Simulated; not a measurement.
## Settings compared: CuO

The input file (plane waves):

```yaml
crystal:
  lattice:
    - [2.22477248, 2.22477248, 0.0]
    - [-2.22477248, 2.22477248, 0.0]
    - [0.0, 0.0, 4.44954497]
  atoms:
    - { symbol: Cu, position: [0.0, 0.0, 0.0], spin: 0.5 }
    - { symbol: Cu, position: [0.5, 0.5, 0.5], spin: 0.5 }
    - { symbol: O, position: [0.5, 0.0, 0.25] }
    - { symbol: O, position: [0.0, 0.5, 0.75] }
kpoints:
  mp_grid: { grid: [6, 6, 4], shift: [0, 0, 0] }
magnetization:
  spin_polarized: true
scf:
  occupations: { method: gaussian, width: 0.0325 }
hamiltonian:
  pseudopotentials: { kind: paw }
  xc: r2scan
basis:
  ecutwfc: 500
output:
  forces: true
  stress: true
  eigenvalues: true
```

Launch command:

```bash
dft run input.yaml --threads 1 --pin off --max-ram 2560MiB --backend cpu --events-out ev --progress --plain --runs-dir out
```

Origin of the cell: a known structure type with other elements, at an estimated volume, so it need not be a known compound.

Output of this run (shortened):

```
Pseudopotentials: kind: paw
Pseudopotential: Cu, paw, valence charge 19, recommended cutoff 500 eV (meta_gga), Cu.paw
Pseudopotential: O, paw, valence charge 6, recommended cutoff 500 eV (meta_gga), O.paw
Functional definition: r2SCAN
  exchange = r2scan_x(k0 = k0, k1 = k1, a1 = a1)
  correlation = r2scan_c
Crystal: 4 atoms, lattice volume = 44.047 Å³
Basis set: ecut = 500 eV, 1093 PW (Γ), exchange–correlation on 96×96×144 points (64 copies of the dense FFT grid, shifted against one another)
Bands: 31, of which v1, the nominal top of the filled ones, is band 25 counted from 1 (24 counted from 0)
Symmetry: 16 space group operations
Space group: F-43m (ITA 216), of the structure as read, at distance tolerance 3.5e-5 Å
[… 10 lines left out …]
Starting moments: Σ|m| = 1 μB on 2 of 4 sites
Functional: x = r2scan, c = r2scan; τ floored in thin density (d = 2e-4 eV/Å³)
SCF iter   1: F=—  HF=-14396.072198 eV  Δρ=3.62e-2  dr2=4.05e-1  dr2_τ=2.39e-2  dr2_m=1.47e-1  M=0.916 μB ∫|m|=0.918 μB
SCF iter   2: F=—  HF=-14396.288883 eV  Δρ=2.16e-2  dr2=2.42e-1  dr2_τ=4.72e-3  dr2_m=3.80e-2  M=1.041 μB ∫|m|=1.044 μB  κ⁻¹=1.0e0(r=1)
SCF iter   3: F=—  HF=-14396.381885 eV  Δρ=1.57e-2  dr2=1.40e-1  dr2_τ=3.05e-3  dr2_m=2.67e-2  M=1.082 μB ∫|m|=1.088 μB  defer=95  κ⁻¹=2.2e-2(r=2)
SCF iter   4: F=—  HF=-14396.547001 eV  Δρ=6.91e-3  dr2=4.74e-2  dr2_τ=7.42e-4  dr2_m=1.58e-4  M=1.207 μB ∫|m|=1.248 μB  defer=101  κ⁻¹=1.2e-2(r=3)
SCF iter   5: F=—  HF=-14396.570157 eV  Δρ=4.87e-3  dr2=1.48e-2  dr2_τ=1.38e-4  dr2_m=2.77e-3  M=1.338 μB ∫|m|=1.393 μB  defer=102  κ⁻¹=6.1e-3(r=4)
[… 7 lines left out …]
SCF iter  13: F=—  HF=-14396.584444 eV  Δρ=5.36e-5  dr2=1.61e-6  dr2_τ=1.52e-8  dr2_m=5.92e-8  M=1.406 μB ∫|m|=1.481 μB  defer=91  κ⁻¹=2.4e-5(r=8)
SCF iter  14: F=—  HF=-14396.584446 eV  Δρ=3.02e-5  dr2=2.24e-7  dr2_τ=5.64e-9  dr2_m=1.73e-7  M=1.406 μB ∫|m|=1.481 μB  defer=91  κ⁻¹=6.8e-6(r=8)
SCF iter  15: F=—  HF=-14396.584446 eV  Δρ=8.91e-6  dr2=4.77e-8  dr2_τ=9.58e-10  dr2_m=8.57e-9  M=1.406 μB ∫|m|=1.481 μB  κ⁻¹=1.3e-5(r=8)
SCF iter  16: F=—  HF=-14396.584447 eV  Δρ=8.06e-6  dr2=2.92e-8  dr2_τ=3.32e-10  dr2_m=1.94e-9  M=1.406 μB ∫|m|=1.481 μB  κ⁻¹=2.1e-6(r=8)
SCF iter  17: F=-14396.584447 eV  HF=-14396.584447 eV  Δρ=3.28e-6  dr2=6.90e-9  dr2_τ=8.88e-11  dr2_m=2.46e-10  M=1.406 μB ∫|m|=1.481 μB
SCF 1 converged in 17 iterations: F = -14396.584447 eV  dr2 = 6.90e-9
this state was not tested for a lower state beside it, because the mixer in use, unlike msr1, does not test its closes by its own steps (another_mixer; see scf.mixing.algorithm and scf.lower_state_search)
SCF converged after 17 iterations
Magnetization: 1.4057 μB (25.7028 up, 24.2972 down)
Absolute magnetization: 1.4812 μB (∫|ρ↑−ρ↓|, with the PAW one-centre terms)
Spin contamination: 0.0044 ħ² per cell (⟨S²⟩ above its minimum at these occupations)
Per-site moments (μB) at R_I (Å): [(0.455286, 0.794768), (0.455286, 0.794768), (0.242291, 0.794768), (0.242291, 0.794768)]
Free energy (F): -14396.584447 eV
Harris-Foulkes:  -14396.584447 eV  (|F-HF|=1.40e-8)
Internal energy: -14396.582564 eV  (E = F + TS)
E sigma→0 (E₀):  -14396.583506 eV
Entropy (-TS):   -0.001883 eV (-0.471 meV/atom)
Fermi energy:    10.420951 eV
--- Per-component energies (eV) ---
  E_band       = -983.751064
  E_kinetic    = 942.206885
  E_local      = -10180.136722  (includes V_loc(G=0)·N_el)
  E_nonlocal   = 888.763778
  E_hartree    = 4418.548559
  E_xc         = -310.899076
  E_vxc        = -454.545112  (∫ρ·V_xc dr)
  E_paw        = -3672.178825  (= ΣΔE_a)
  E_vpaw       = -1047.528377  (= ΣTr[D̂ρ^β])
  E_aug_tail   = 0.002577  (compensation charges beyond the density's cutoff)
  E_vtau       = 30.389798  (kinetic-family band-sum trace: ∫τ·v_τ [+ j·A + Jᵃ·Aᵃ] dr)
  E_ewald      = -6482.223644
  E_core_change = -0.666098  (= ΣΔE_core)
[… 3 lines left out …]
--- Forces (eV/Å), atoms counted from 1 ---
  atom   1  Cu     0.000000    -0.000000     0.000000
  atom   2  Cu     0.000000    -0.000000     0.000000
  atom   3  O      0.000000     0.000000     0.000000
  atom   4  O      0.000000     0.000000     0.000000
  max |Σ_I F_I| component: 2.17e-16 eV/Å
--- Stress (GPa, compression-positive) ---
        2.526876      -0.000000      -0.000000
       -0.000000       2.526876      -0.000000
       -0.000000       0.000000       2.307488
  P = ⅓ Tr σ = 2.4537 GPa (24.537 kbar)
```

The same input was run again with these changes:

1. `scf.occupations.width` 0.0325 → 0.025
2. `kpoints.mp_grid.shift` [0, 0, 0] → [0.5, 0.5, 0.5]
3. `crystal.symmetry` default → { detect: false }; `scf.occupations.method` gaussian → cold; `scf.occupations.width` 0.0325 → 0.001
4. `scf.mixing` default → { algorithm: anderson, beta: 0.005, ndim: 1 }; `scf.max_iter` default → 80

```tsv
run	end	SCF iterations	P (GPa)	max force component (eV/Å)	moment (μB)	ΔE(σ→0) (meV/atom)
base	converged	17	2.45	0.000	1.41	0
1	converged	17	2.44	0.000	1.40	-0.02
2	converged	15	2.00	0.000	0.91	7.23
3	converged	40	2.45	0.007	1.40	0.00
4	converged	68	2.45	0.000	1.41	0.00
```

Energies are compared only where functional, datasets, charge and starting cell are the same.

Caveats of the base run: one start, so the magnetic state may not be the lowest; the k mesh is coarse if the cell is a metal.

The base run ran for 11 s on 1 thread of AMD EPYC 9R45 96-Core Processor (Zen 5) (shared host), peak memory 0.47 GiB, from the program's own first density.
